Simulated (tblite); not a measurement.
## Ga$_{2}$AsN: one setting at a time in tblite

Simulated with tblite 0.8.0. This is a test of settings. The cell was built from a prototype and was relaxed with r2SCAN in plane waves (unnamed code). It may be hypothetical. All runs are without spin polarisation.

The symmetry is P3m1 (No. 156, trigonal); conventional cell a = 3.583 Å, c = 6.005 Å, 16.69 Å³ an atom. N is surrounded by 4 Ga at 1.95–2.13 Å; As is surrounded by 4 Ga at 2.33–2.45 Å; Ga is surrounded by 1 N at 1.95 Å and 3 As at 2.33 Å; Ga is surrounded by 3 N at 2.13 Å and 1 As at 2.45 Å.

The base run uses GFN1-xTB on a cluster of 72 atoms.

```python
import json
from ase import Atoms
from ase.build import make_supercell
from ase.units import Bohr, GPa, Hartree
from tblite.interface import Calculator

atoms = Atoms(['N', 'As', 'Ga', 'Ga'],
              cell=[[3.58302626, 0.0, 0.0], [-1.79151313, 3.10299177, 0.0], [0.0, 0.0, 6.00454216]],
              scaled_positions=[[0.666666667, 0.333333333, -0.001567384], [0.333333333, 0.666666667, 0.493317095], [0.666666667, 0.333333333, 0.673606439], [0.333333333, 0.666666667, 0.08464385]],
              pbc=True)
cluster = make_supercell(atoms, [[3, 0, 0], [0, 3, 0], [0, 0, 2]])
calc = Calculator('GFN1-xTB', cluster.numbers, cluster.positions / Bohr, lattice=cluster.cell[:] / Bohr, periodic=cluster.pbc)
calc.set('temperature', 0.02 / Hartree)
calc.set('max-iter', 150)
res = calc.singlepoint()
levels = res.get('orbital-energies') * Hartree
nv = round(res.get('orbital-occupations').sum() / 2)
cells = len(cluster) // len(atoms)
out = {'energy_per_cell': res.get('energy') * Hartree / cells, 'homo': levels[nv - 1], 'lumo': levels[nv],
       'stress': (-res.get('virial') * Hartree / cluster.get_volume() / GPa).tolist(), 'charges': res.get('charges')[:len(atoms)].tolist(), 'electrons': 2 * nv / cells}
json.dump(out, open('results.json', 'w'))
for key, value in out.items():
    print(key, value)
```

Command: `python run.py`. It took 8.3 s on 1 thread of Arm Neoverse V1, with other jobs on the host, peak memory 0.14 GiB.

It converged with no gap at the points read and a pressure of 10.31 GPa (positive in compression). xTB was fitted to molecules, so gaps, charges and pressures of solids can be far off.

Each further run moved one setting: temperature (electronic temperature in eV); mixer-damping (damping of the charge mixer); max-iter (limit on cycles); cluster (size of the cluster in conventional cells). Changes are from the base run, which isn't itself converged in every setting; energies of another Hamiltonian, functional, basis or charge aren't compared, and those at a high electronic temperature are mostly its entropy term.

```json
{"setting": "temperature = 0.3", "how it ended": "converged", "gap change (eV)": "0.00", "energy change (meV/atom)": "-30.2", "pressure change (GPa)": "0.84", "time (s)": "7.8"}
{"setting": "mixer-damping = 0.1", "how it ended": "converged", "gap change (eV)": "0.00", "energy change (meV/atom)": "0.0", "pressure change (GPa)": "0.00", "time (s)": "8.1"}
{"setting": "max-iter = 2 (poor on purpose)", "how it ended": "not converged", "gap change (eV)": "–", "energy change (meV/atom)": "–", "pressure change (GPa)": "–", "time (s)": "6.5"}
{"setting": "cluster = 1x1x1 (poor on purpose)", "how it ended": "converged", "gap change (eV)": "0.00", "energy change (meV/atom)": "5083.3", "pressure change (GPa)": "68.31", "time (s)": "1.1"}
```

mixer-damping = 0.1 changes nothing that matters here. With max-iter = 2 the cycle ended unconverged.

The end of the log, shortened, for max-iter = 2:

```
------------------------------------------------------------
  cycle        total energy    energy error   density error
------------------------------------------------------------
      1     -139.1860328974  -1.3924582E+02   7.0353383E-01
      2     -124.8991898560   1.4286843E+01   7.0237335E-01
------------------------------------------------------------
 total:                                   5.721 sec
tblite.exceptions.TBLiteRuntimeError: SCF not converged in 2 cycles
```

Spin-orbit coupling is left out.
